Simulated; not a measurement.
An input:

```yaml
crystal:
  lattice:
    - [2.5000439094, 0.0, 0.0]
    - [-1.2500219547, 2.1651015361, 0.0]
    - [0.0, 0.0, 4.0421342149]
  atoms:
    - { symbol: Mn, position: [0.3333333333, 0.6666666667, 0.25] }
    - { symbol: Mn, position: [0.6666666667, 0.3333333333, 0.75] }
hamiltonian:
  xc: rpbe
  pseudopotentials:
    kind: paw
    paw:
      Mn: "pseudopotentials/Mn.paw"
basis:
  ecutwfc: 420
  fft_grid_basis: typed
kpoints:
  mp_grid: { grid: [24, 24, 13], shift: [0, 0, 0] }
magnetization:
  spin_polarized: false
scf:
  occupations: { method: fermi_dirac, width: 0.1 }
```

Terminal output

```
Engine: dft, aarch64-unknown-linux-gnu
Pseudopotentials: kind: paw
Pseudopotential: Mn, paw, valence charge 15, recommended cutoff 420 eV (normal) 
Functional definition: RPBE
  parameter kappa = 0.804
  parameter beta = 0.06672455060314922
  exchange = rpbe_x(kappa = kappa, mu = beta*pi^2/3)
  correlation = pbe_c(beta = beta)
Crystal: 2 atoms, lattice volume = 21.879 Å³
Basis set: ecut = 420 eV, 403 PW (Γ)
Bands: 19, of which v1, the nominal top of the filled ones, is band 15 counted from 1 (14 counted from 0)
Symmetry: 24 space group operations
Space group: P63/mmc (ITA 194), of the structure as read, at distance tolerance 2.8e-5 Å
k-points: 427 of 7488
Non-local potential: Mn, projectors of the file, l = 0: 3, l = 1: 2, l = 2: 3, l = 3: 1
PAW form: soft (Blöchl's): semilocal exchange-correlation on the pseudo side does not see the compensation charge
PAW frozen core: Mn, regenerated for the run's functional, and the local potential with it (the file was generated under x = pbe(κ = 0.804, μ = 0.2195149727645171), c = pbe(β = 0.06672455060314922))
PAW one-centre angular grid: Mn, 590 points (default); XC on 64 Gauss nodes
Initial density: superposition of atomic densities (neutral atoms: chi_scale 0, normalization atom), corrected by the library's trained network
Initial wavefunctions: pseudopotential atomic-orbital guess
Functional: x = rpbe, c = pbe(β = 0.06672455060314922)
SCF iter   1: F=—  HF=-7806.799732 eV  |F-HF|=—  |Δ(HF+E_count)|=         —  Δρ=7.32e-3  dr2=6.65e-3  ethr=1.77e-3  ⟨swp⟩=3.9  Hψ=28914  notcnv=0
SCF iter   2: F=—  HF=-7806.799215 eV  |F-HF|=—  |Δ(HF+E_count)|=   5.16e-4  Δρ=3.03e-3  dr2=1.05e-3  ethr=2.22e-5  ⟨swp⟩=2.3  Hψ=17644  notcnv=0
SCF iter   3: F=—  HF=-7806.799388 eV  |F-HF|=—  |Δ(HF+E_count)|=   1.72e-4  Δρ=6.07e-4  dr2=3.24e-5  ethr=3.50e-6  ⟨swp⟩=2.0  Hψ=10811  notcnv=0
SCF iter   4: F=—  HF=-7806.799403 eV  |F-HF|=—  |Δ(HF+E_count)|=   1.58e-5  Δρ=1.08e-4  dr2=1.37e-6  ethr=1.08e-7  ⟨swp⟩=2.0  Hψ=12242  notcnv=0
SCF iter   5: F=—  HF=-7806.799404 eV  |F-HF|=—  |Δ(HF+E_count)|=   3.60e-7  Δρ=4.59e-5  dr2=1.79e-7  ethr=4.57e-9  ⟨swp⟩=2.3  Hψ=11652  notcnv=0
SCF iter   6: F=-7806.799404 eV  HF=-7806.799404 eV  |F-HF|=4.63e-9  |Δ(HF+E_count)|=   5.34e-8  Δρ=1.05e-5  dr2=1.16e-8  ethr=3.33e-10  ⟨swp⟩=3.0  Hψ=20896  notcnv=0
SCF 1 converged in 6 iterations: F = -7806.799404 eV  dr2 = 1.16e-8
SCF converged after 6 iterations
Free energy (F): -7806.799404 eV
Harris-Foulkes:  -7806.799404 eV  (|F-HF|=4.63e-9)
Internal energy: -7806.702388 eV  (E = F + TS)
E sigma→0 (E₀):  -7806.750896 eV
Entropy (-TS):   -0.097016 eV (-48.508 meV/atom)
Fermi energy:    19.898920 eV
--- Per-component energies (eV) ---
  E_band       = -324.416734
  E_kinetic    = 615.802983
  E_local      = -3159.777975  (includes V_loc(G=0)·N_el)
  E_nonlocal   = 470.993831
  E_hartree    = 1314.736668
  E_xc         = -231.388466
  E_vxc        = -296.175505  (∫ρ·V_xc dr)
  E_paw        = -2601.817970  (= ΣΔE_a)
  E_vpaw       = -584.726642  (= ΣTr[D̂ρ^β])
  E_aug_tail   = -0.000017  (compensation charges beyond the density's cutoff)
  E_ewald      = -4215.152067
  E_core_change = -0.099375  (= ΣΔE_core)
  E_smearing   = -0.097016  (= −TS)
  E_closure    = 0.000000  (closes the sum)
  Σ components = -7806.799404   (vs F -7806.799404, Δ=0.00e0)
```

Time and hardware: the run behind this (2 atoms in its input) took 4.2 s on 2 threads (processor not recorded). The program was a development build.
